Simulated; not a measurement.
## PaAs, relaxed from a CuPt-type start to space group Fm-3m (read at 0.02 Å)

The computed numbers are results of PBE, scalar-relativistic (collinear spin) in a plane-wave PAW code at 420 eV, 10×10×10 k-mesh, Gaussian smearing of 0.05 eV; PAW files: the program's generated set soft_2.

```
Pa As
1.0
     2.04619    1.18137    3.34426
    -2.04619    1.18137    3.34426
     0.00000   -2.36274    3.34426
Pa As
1 1
Cartesian
  0.0000 0.0000 5.0164
  0.0000 0.0000 0.0000
```

This is a trial structure: such lanthanide and actinide compounds mostly take the rock-salt structure.

Magnetic state: non-magnetic, site spin moments none.

The geometry was relaxed with PBE and stays fixed; the gap of the first row includes a band path, the others are on their meshes. A negative pressure means that the level wants a smaller cell.

```csv
level,k-mesh,gap (eV),P (GPa),f electrons (Löwdin),rough cost (core-min)
PBE,10×10×10,metal,0.0,1.69,–
```

(1) Give the gap and the pressure for LDA (10×10×10).

(2) What do the gap and the pressure become under PBE with spin–orbit coupling, moments started along [001] (10×10×10)?

(3) And under PBEsol (10×10×10): gap, pressure?

(4) Give the gap and the pressure for r²SCAN (10×10×10, 500 eV).

Answers:

(1) Gap zero (metallic), pressure -6.1 GPa.

(2) Gap zero (metallic), pressure 0.1 GPa; cost roughly 6 core-minutes.

(3) Gap zero (metallic), pressure -4.2 GPa.

(4) Gap zero (metallic), pressure -0.5 GPa; cost roughly 2.7 core-minutes.

**Reading the ladder.**

To first order a pressure P at this geometry moves the equilibrium volume by ΔV/V ≈ P/B0, with B0 = 116 GPa from PBE's equation of state: r²SCAN −0.47/116.0 = −0.4 %, about 24.2 Å³/atom; PBEsol −4.15/116.0 = −3.6 %, about 23.4 Å³/atom; LDA −6.09/116.0 = −5.3 %, about 23.0 Å³/atom (from 24.25). These are estimates, not relaxations.

The pressures rise from LDA over PBEsol to PBE. The gradient terms favour an uneven density and so weaken the binding; PBEsol's are smaller than PBE's, and LDA has none.

The run wasn't fully tested for a lower electronic state.

Pressures are a third of the stress tensor's trace; costs are rough, on shared cores.
